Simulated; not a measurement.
The calculation used an electronic-structure code, DFT PBE, scalar-relativistic, plane waves, PAW. Settings: cutoff 420 eV, Γ-centred meshes spaced at most about 0.3 Å⁻¹, and about 0.25 Å⁻¹ or finer for metals (2π included), Gaussian smearing. No spin polarisation.

All energies are static (0 K, no zero-point motion).

Compare these two cells of Ga2P, each relaxed at this level.

A. Space group Fm-3m (No. 225), cubic, a = 6.291 Å. Around Ga lie 4 P at 2.72 Å and 6 Ga at 3.15 Å; P has 8 Ga at 2.72 Å.

B. Space group P-4m2 (No. 115), tetragonal, a = 3.706 Å, c = 4.388 Å. Around Ga lie 2 P at 2.41 Å; P has 4 Ga at 2.41 Å.

Question: Which is lower in energy, and by how much?

Answer: B is lower, by 104 meV/atom. A has the anti-fluorite type, space group Fm-3m (No. 225), 20.8 Å³/atom and no gap on its mesh; B has space group P-4m2 (No. 115), 20.1 Å³/atom and no gap. Counting P atoms around Ga (those within 1.25 times the shortest such distance or 1.15 times the sum of covalent radii; the shortest distance is added where it is long for a bond), A has Ga 4 from 2.7 Å and B has Ga 2. The denser one is the lower, and pressure would at first widen the difference. Even the lower one lies +0.04 eV/atom against the reference forms of the elements (uncorrected), so neither is stable at this level. Both come from invented guesses.

In Fm-3m, P-4m2 an odd number of electrons in the primitive cell allows no gap without spin; a larger cell or a magnetic state could open one. Cells relaxed within their symmetry can be saddle points.

B lies 104 meV/atom below A, and the Ga–P distances suggest why. At 2.41 Å, the contacts in B are close to the usual covalent bond in GaP, whereas those in A are stretched to 2.72 Å, so its eight contacts around P are individually weak. The anti-fluorite arrangement suits strongly ionic compounds whose electron count fills the anion-derived valence bands. Ga and P differ only modestly in electronegativity, and Ga2P has three valence electrons per formula unit beyond that filling. In A these probably enter states with Ga–P antibonding character; B may accommodate them better in Ga-centred states while keeping strong, directional Ga–P bonds, though a density of states or bonding analysis would be needed to confirm this.

The ordering therefore favours one hypothetical metallic arrangement over another, not a viable subphosphide. Because GaP is a well-known compound that forms exothermically from the elements, separation into GaP and Ga should be even more favourable than decomposition into the elements alone.
